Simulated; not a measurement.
Computed with an electronic-structure code, DFT PBE+D3(BJ), scalar-relativistic, plane waves, PAW. Cutoff 420 eV, Γ-centred 12×12×1 mesh (6-atom cell), Gaussian smearing of 0.10 eV, no spin polarisation.

Energies over the elements count from the elements' standard structures at the same level, with no fitted energy shifts. The references include black phosphorus.

Task: Suggest a trial structure for a two-dimensional metal with formula MoP₂, with a formation energy near −0.12 eV/atom and about 1.5 Å² per atom, in a cell of 6 atoms.

Result: MoP₂, layer group p-3m1 (No. 72). This is a two-dimensional sheet: the third axis spans vacuum and isn't periodic. Mo at height 1.53 Å has 6 P at 2.41–2.42 Å; P at height 3.04 Å has 1 P at 2.13 Å and 3 Mo at 2.41 Å; P at height 0.00 Å has 3 Mo at 2.42 Å.

```yaml
crystal:
  periodic: [true, true, false]
  lattice:
    - [3.25796, 0.00000, 0.00000]
    - [-1.62898, 2.82148, 0.00000]
    - [0.00000, 0.00000, 42.20427]
  atoms:
    - { symbol: Mo, position: [0.00000, 0.00000, 0.22336] }
    - { symbol: Mo, position: [0.33333, 0.66667, 0.34530] }
    - { symbol: P, position: [0.66667, 0.33333, 0.25912] }
    - { symbol: P, position: [0.66667, 0.33333, 0.18713] }
    - { symbol: P, position: [0.66667, 0.33333, 0.38154] }
    - { symbol: P, position: [0.66667, 0.33333, 0.30954] }
```

The area per atom is 1.53 Å². The thickness between the outermost nuclei is 8.20 Å, the energy over the elements is −0.12 eV/atom and the gap on the 12×12×1 mesh of the 6-atom cell is 0 eV (a metal).

The cell was found from a structure generator's guess, not taken from experiment. The answer needn't be unique; the calculation gave this one.

Symmetry constrained the relaxation, so the result can be a saddle point.

Wall-clock times with 6 atoms in the input, where recorded: PBE+D3(BJ) single point (2 runs), 4.7 to 15 s each; PBE+D3(BJ) cell relaxation (2 runs), 50 to 70 s each. They ran on one thread of Intel Xeon 6975P-C (Granite Rapids). Launch command: `dft run input.yaml --threads 1 --pin off --max-ram 2560MiB --backend cpu --events-out ev --progress --plain --runs-dir out`. Each time covers all that its run computed. The hosts were shared with other jobs. The program was a development build.
